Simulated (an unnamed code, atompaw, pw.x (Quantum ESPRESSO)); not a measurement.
Equation-of-state test of one PAW (atompaw) potential (B (Z = 5))

| Quantity | Value |
| --- | --- |
| Element | B |
| Generator | atompaw 4.2.0.5 |
| Type | PAW |
| Functional | LDA (PW92) |
| Relativity | scalar-relativistic |
| Frozen core | [He] |
| Valence charge | 3 |
| Reference configuration | 2s1.5 2p1.5 |
| Partial waves | 2s (bound): rc 3.00 bohr; 2s channel at 3.7 Ry: rc 3.00 bohr; 2p (bound): rc 3.00 bohr; 2p channel at 3.25 Ry: rc 3.00 bohr; 3d channel at -0.1 Ry: rc 3.00 bohr; 3d channel at 1.6 Ry: rc 3.00 bohr |
| Local potential | troulliermartins scheme with l = 3 at 0.5 Ry, radius 2.65 bohr |
| Core correction | smooth core density matched at 2.90 bohr |
| Augmentation charge | besselshape compensation charge, radius 2.25 bohr; PAW radius 3.00 bohr; waves and projectors: custom rrkj vanderbiltortho |

Crystal test: sc B in pw.x 7.5, no spin, 17³ k-points, Fermi–Dirac smearing 0.01 Ry, cutoffs 40/400 Ry. The reference is all-electron LAPW (unnamed code) with the same functional, mesh and smearing; V0 and B0 come from Birch–Murnaghan fits to the pressures at five volumes. Errors are pseudo minus all-electron; Δ is the rms difference of the E(V) curves that follow from these fits, minima aligned, over ±6 % about the mean V0. Mesh and smearing are coarse, so the numbers serve the comparison and aren't converged zero-temperature values; the lattice is a test structure that the element need not adopt.

All-electron: a0 = 1.865 Å (V0 = 6.49 Å³/atom), B0 = 249.7 GPa.

**Question.** How far does the potential miss the all-electron equation of state?

**Answer.** mean pressure error (GPa): +27.41. The pressure does not cross zero within the volumes sampled, so no fit is given. The largest radius (3.00 bohr) exceeds half the bond length (1.77 bohr), so the spheres overlap, which is one possible source of error among others. This is a poor potential for the solid.

```csv
V (Å³/atom),P all-electron (GPa),P pseudo (GPa)
6.193,12.68,45.61
6.356,5.37,35.14
6.519,-1.14,25.90
6.682,-6.94,17.74
6.845,-12.11,10.52
```

**Question.** At the middle volume, how do free energy and pressure move when the wave cutoff is lowered (ecutrho held at 400 Ry)?

**Answer.**

| cutoff (Ry) | shift of F (meV/atom) | shift of P (GPa) |
| --- | --- | --- |
| 18 | +8.4 | -0.12 |
| 24 | +1.4 | -0.18 |
| 32 | +0.1 | +0.00 |

The run at the middle volume (165 k-points, 6 iterations) took about 4.2 s on one core of a shared host (Intel(R) Xeon(R) Platinum 8259CL CPU @ 2.50GHz, 96 threads, 755 GiB, load 36).
